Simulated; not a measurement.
**Ge, bcc: geometry optimisation**

These are results of DFT, PBEsol, plane waves (420 eV) with PAW, scalar-relativistic, not measurements. The PAW files were generated under PBE, with cores re-solved for the functional.

k-point mesh 13×13×13, Fermi-Dirac smearing 0.1 eV, no spin polarisation. Cell and atoms relax.

Starting structure:

```cif
data_structure
_symmetry_space_group_name_H-M 'P 1'
_symmetry_Int_Tables_number 1
_cell_length_a 2.9237
_cell_length_b 2.9237
_cell_length_c 2.9237
_cell_angle_alpha 109.471
_cell_angle_beta 109.471
_cell_angle_gamma 109.471
_cell_volume 19.24
loop_
_atom_site_label
_atom_site_type_symbol
_atom_site_fract_x
_atom_site_fract_y
_atom_site_fract_z
_atom_site_occupancy
Ge1 Ge 0.00000 0.00000 0.00000 1
```

Q: What cell does the relaxation end in?

A: Im-3m with a = 3.322 Å; 18.32 Å³ per atom against 19.24 at the start (-4.8 %).

Q: How much energy does the relaxation gain?

A: 9.6 meV per atom.

Timing: the PBEsol relaxation behind this took 4.9 s of wall time on 2 threads (processor not recorded). The program was a development build.
